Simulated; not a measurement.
# Calculated ⁹¹Zr NMR of the central transition for ZrO2

Cell: an entry of the Crystallography Open Database (COD; perhaps a calculated or model structure), ions relaxed with PBE at fixed cell.

```cif
data_ZrO2
_symmetry_space_group_name_H-M 'P2_1/c'
_symmetry_Int_Tables_number 14
_cell_length_a 5.1487
_cell_length_b 5.2023
_cell_length_c 5.3231
_cell_angle_alpha 90.000
_cell_angle_beta 99.164
_cell_angle_gamma 90.000
loop_
_atom_site_label
_atom_site_type_symbol
_atom_site_symmetry_multiplicity
_atom_site_Wyckoff_symbol
_atom_site_fract_x
_atom_site_fract_y
_atom_site_fract_z
Zr Zr 4 e 0.2766 0.0421 0.2097
O5 O 4 e 0.4482 0.7576 0.4789
O9 O 4 e 0.0702 0.3353 0.3422
```

One atom of each set is listed.

Computed with an electronic-structure code: DFT, r2SCAN, plane waves and PAW (field gradients read without the response of the frozen cores, which leaves them typically 4 to 6 % off), scalar-relativistic, 500 eV cutoff, Γ-centred 5×5×5 k-points, Fermi–Dirac smearing 0.02 eV.

⁹¹Zr has I = 5/2 and Q = -176.0 mb (Pyykkö 2018); at 16.4 T its Larmor frequency is ν₀ = 65.2 MHz. Only the quadrupole interaction is simulated: positions count from each site's isotropic chemical shift, and shift anisotropy, dipolar and J coupling are left out.

(1) What does the ⁹¹Zr spectrum (static powder) show for each site?

Answers

(1) 

| site | first shell | C_Q (MHz) | η | P_Q (MHz) | δ_QIS (ppm) | breadth (kHz) |
| --- | --- | --- | --- | --- | --- | --- |
| Zr | 7 O at 2.05–2.26 Å | -22.9 | 0.13 | 22.9 | -743 | 281 |

δ_QIS = −(ν_Q²/30ν₀²)[I(I+1) − 3/4](1 + η²/3) × 10⁶ ppm with ν_Q = 3|C_Q|/[2I(2I−1)]; it falls as 1/B₀² in ppm, and the breadth as 1/B₀ in kHz.

Without spin–orbit coupling (the program notes it for Zr) the gradients can shift by some per cent, and by up to a factor of two, as the program warns.

Time and hardware: the run behind this (12 atoms in its input) took 49 s on one thread of Intel Xeon Platinum 8259CL (Skylake/Cascade Lake), with a peak memory of 0.88 GiB. The command was `dft run input.yaml --threads 1 --pin off --max-ram 3072MiB --backend cpu --events-out ev --progress --plain --runs-dir out`. The host was shared with other jobs. The program was a development build.
